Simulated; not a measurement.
Theory: DFT PBE, scalar-relativistic, plane waves, PAW. Settings: cutoff 420 eV, Γ-centred meshes spaced at most about 0.3 Å⁻¹, and about 0.25 Å⁻¹ or finer for metals (2π included), Gaussian smearing. No spin polarisation.

Each guess is relaxed in cell and atoms at zero pressure, on a coarse mesh first where it starts far from rest and then on a converged one. The steps can't lower the symmetry of the start, but it can rise. Energies are static (0 K, no zero-point motion).

Two unrelaxed guesses for BiSb3O2:

A.

Space group P4/mmm (No. 123). a = 3.598 Å, b = 3.598 Å, c = 13.390 Å, α = 90.00°, β = 90.00°, γ = 90.00°
```csv
atom,site,symmetry,x,y,z
Sb,2g,4mm,0.0000,0.0000,0.6648
Sb,1d,4/mmm,0.5000,0.5000,0.5000
Bi,1a,4/mmm,0.0000,0.0000,0.0000
O,2h,4mm,0.5000,0.5000,0.8681
```

B.

Space group P6/mmm (No. 191). a = 6.408 Å, b = 6.408 Å, c = 3.757 Å, α = 90.00°, β = 90.00°, γ = 120.00°
```
atom  site  symmetry       x       y       z
  Sb    3f       mmm  0.0000  0.5000  0.0000
  Bi    1b     6/mmm  0.0000  0.0000  0.5000
   O    2d      -6m2  0.6667  0.3333  0.5000
```

Question: Where do they end, and which end is lower?

Answer: A ends lower, by 13 meV/atom. A: P4/mmm at 28.9 Å³/atom → P4/mmm at 20.4 Å³/atom; B: P6/mmm at 22.3 Å³/atom → P6/mmm at 20.9 Å³/atom. The shortest distance is 2.58 Å (Bi–O) in the end of A and 2.55 Å (Sb–O) in the end of B. End of A. Conventional cell: a = 3.129 Å, c = 12.479 Å. Sb on a site of symmetry 4mm is surrounded by 4 Sb at 3.13 Å, 4 O at 3.14 Å, 4 Sb at 3.49 Å and 1 Bi at 3.54 Å; around Bi lie 8 O at 2.58 Å, 4 Bi at 3.13 Å and 2 Sb at 3.54 Å; O has 4 Bi at 2.58 Å, 1 O at 2.64 Å, 4 O at 3.13 Å and 4 Sb at 3.14 Å; 1 more site not described. End of B. Conventional cell: a = 6.484 Å, c = 3.451 Å. Sb has 4 O at 2.55 Å, 4 Sb at 3.24 Å, 2 Sb at 3.45 Å and 4 Bi at 3.67 Å; Bi has 2 Bi at 3.45 Å, 12 Sb at 3.67 Å and 6 O at 3.74 Å; O has 6 Sb at 2.55 Å, 2 O at 3.45 Å, 3 O at 3.74 Å and 3 Bi at 3.74 Å.

Ends held by symmetry can be saddle points. Neither end is the lowest form computed: that has space group P6/mmm (No. 191) and lies 279 meV/atom below the better end. For metals, differences of a few meV/atom aren't resolved. Spin–orbit coupling, which can matter for Bi and Sb, is left out. Some structure types and database cells were kept out of the candidates from the start, so a known form may be missing.
